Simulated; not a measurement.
This guess for ZrTiO4 is about to be relaxed.

```yaml
crystal:
  lattice:
    - [-1.84992, 1.84992, 4.92600]
    - [1.84992, -1.84992, 4.92600]
    - [1.84992, 1.84992, -4.92600]
  atoms:
    - { symbol: Zr, position: [0.00000, 0.00000, 0.00000] }
    - { symbol: Ti, position: [0.75000, 0.25000, 0.50000] }
    - { symbol: O, position: [0.79839, 0.79839, 0.00000] }
    - { symbol: O, position: [0.20161, 0.20161, 0.00000] }
    - { symbol: O, position: [0.95161, 0.45161, 0.50000] }
    - { symbol: O, position: [0.54839, 0.04839, 0.50000] }
```

These are results of DFT PBE, scalar-relativistic, plane waves, PAW, not measurements. Cutoff 420 eV, Gaussian smearing, Γ-centred meshes. Cell and atoms relax first on a coarse mesh and then on a converged one. In between, the cell is made exact in the group found at 0.06 Å. The steps can't lower the symmetry of their start. Collinear spin, starting moments Ti 1.0 μB; they died out on the coarse mesh, so the last step has no spin.

A guess keeps its type if space group and coordination stay and the shape of the cell changes little (axis ratios within about 15 %, angles within 6°); the volume may change.

**Question.** Does this structure survive the relaxation?

**Answer.** It keeps its type. The symmetry stays I-4m2 (No. 119). The volume per atom grows by 16.6 %, from 11.2 to 13.1 Å³. The shortest distance goes from 1.91 Å (Ti–O and Zr–O) to 1.98 Å (Ti–O). The ratio c/a of the conventional cell changes by a factor of 0.98. Counting neighbours within 15 % of an atom's shortest distance, the start has O 3, Ti 6, Zr 6 and the end O 3, Ti 6, Zr 6.

The zero of energy is the elements' standard structures at the same level (O₂ as a molecule); no fitted shifts are applied.

**Question.** At what energy does it end?

**Answer.** −3.202 eV/atom. A negative formation energy is needed for stability but isn't enough: competing phases decide.

The last run used a 10×10×10 mesh for its 6-atom cell and Gaussian smearing of 0.02 eV. A structure relaxed within its symmetry needn't be a true minimum.

Wall times with 6 atoms in the input, where recorded: PBE single point, 13 s; PBE cell relaxation (2 runs), 56 to 75 s each. They ran on one thread of Intel Xeon Platinum 8488C (Sapphire Rapids). Launch command: `dft run input.yaml --threads 1 --pin off --max-ram 2560MiB --backend cpu --events-out ev --progress --plain --runs-dir out`. The times give a sense of scale, and aren't a controlled comparison. The hosts were shared with other jobs. The program was a development build.
